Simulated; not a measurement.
# Energy ranking of TiSi4Ni3 structures

All numbers below come from DFT PBE, scalar-relativistic, plane waves, PAW. Settings: cutoff 420 eV, Γ-centred meshes spaced at most about 0.3 Å⁻¹, and about 0.25 Å⁻¹ or finer for metals (2π included), Gaussian smearing. No spin polarisation.

The zero of energy is the elements' standard structures at the same level; no fitted shifts are applied.

All energies are static (0 K, no zero-point motion). Only the structures computed here compete, so a lower one can exist. The k mesh leaves some 4 meV/atom of noise in the energy of each metallic cell.

Invented guesses were relaxed alike, and ends that match in structure were merged. ΔE counts from the first row. Coordination counts Si atoms around Ni and Ti (those within 1.25 times the shortest such distance or 1.15 times the sum of covalent radii, 1.27 where that leaves under three; a plus sign parts nearer from farther groups; a slash parts the counts of unlike sites). The ends were matched against large subsets of the Crystallography Open Database and the Materials Project, so a missing match doesn't prove that a structure is unreported.

```tsv
#	reached from	type and space group	atoms	Å³/atom	coordination	ΔE (meV/atom)	gap on mesh (eV)	in databases
1	Ti/Ni ordered on a cell of TiSi	Pm (No. 6)	8	12.8	Ti 7+1, Ni 6/5+2/7	0	0.00	no match
2	Ti/Ni ordered on a cell of SiNi, changed on relaxing	P4mm (No. 99)	8	12.6	Ti 6, Ni 6	12	0.00	no match
3	Ti/Ni ordered on a cell of SiNi	R3 (No. 146)	8	12.6	Ti 7, Ni 7	15	0.00	no match
4	Ti/Ni ordered on a cell of TiSi	Pmm2 (No. 25)	8	12.9	Ti 8, Ni 6/6+2	18	0.00	no match
```

The lowest: Space group Pm (No. 6), monoclinic, a = 4.614 Å, b = 3.772 Å, c = 5.897 Å, β = 95.5°. Ti has 7 Si at 2.57–2.71 Å, 6 Ni at 2.90–3.04 Å, 1 Si at 3.12 Å and 2 Ni at 3.24 Å; Si on its first site has 5 Ni at 2.28–2.47 Å, 2 Si at 2.44 Å, 2 Ti at 2.67 Å and 1 Si at 2.71 Å; around Si on its second site lie 4 Ni at 2.30–2.41 Å, 2 Si at 2.44 Å, 2 Ti at 2.60–2.70 Å, 1 Ni at 2.61 Å and 1 Si at 2.80 Å; around Si on its third site lie 6 Ni at 2.47–2.71 Å, 1 Ti at 2.71 Å, 3 Si at 2.72–2.80 Å, 1 Si at 3.10 Å, 1 Ti at 3.12 Å and 2 Si at 3.27 Å; around Ni on its first site lie 5 Si at 2.28–2.47 Å, 3 Ni at 2.64–2.65 Å, 2 Si at 2.71 Å and 2 Ti at 3.24 Å; 3 more sites not described. Its energy over the elements is −0.40 eV/atom. A negative formation energy is needed for stability but isn't enough: competing phases decide. An observed structure of this formula, if there is one, may be missing.

```
CELL_PARAMETERS angstrom
4.61428 0.00000 0.00000
0.00000 3.77178 0.00000
-0.56277 0.00000 5.87045
ATOMIC_POSITIONS crystal
Ti 0.22708 0.00000 0.72368
Si 0.37905 0.50000 0.43685
Si 0.71240 0.00000 0.50093
Si 0.70757 0.00000 0.02585
Si 0.12704 0.50000 0.00213
Ni 0.88807 0.50000 0.33910
Ni 0.24323 0.00000 0.21663
Ni 0.71556 0.50000 0.75483
```

The second: Space group P4mm (No. 99), tetragonal, a = 4.481 Å, c = 5.010 Å. Ti is surrounded by 6 Si at 2.48–2.56 Å, 4 Ni at 2.63 Å and 4 Ni at 3.18 Å; Si on a site of symmetry 4mm is surrounded by 6 Ni at 2.37–2.56 Å and 4 Si at 2.76 Å; Si on a second site of symmetry 4mm is surrounded by 2 Ti at 2.48–2.53 Å, 4 Ni at 2.52 Å and 4 Si at 2.56 Å; Ni on a site of symmetry 4mm has 6 Si at 2.43–2.56 Å, 4 Ni at 2.79 Å and 4 Ti at 3.18 Å; 2 more sites not described. Counting Si atoms around Ni and Ti, the first has Ti 7+1, Ni 6/5+2/7 and the second has Ti 6, Ni 6. The first holds Si–Si chains (shortest 2.44 Å); in the second the shortest Si–Si distance is 2.56 Å, near bonding range too. Shaken at random and relaxed again, row 4 came back. Cells without such a test can be saddle points. Some candidate types were left out of the draw beforehand, so a known form may be missing.
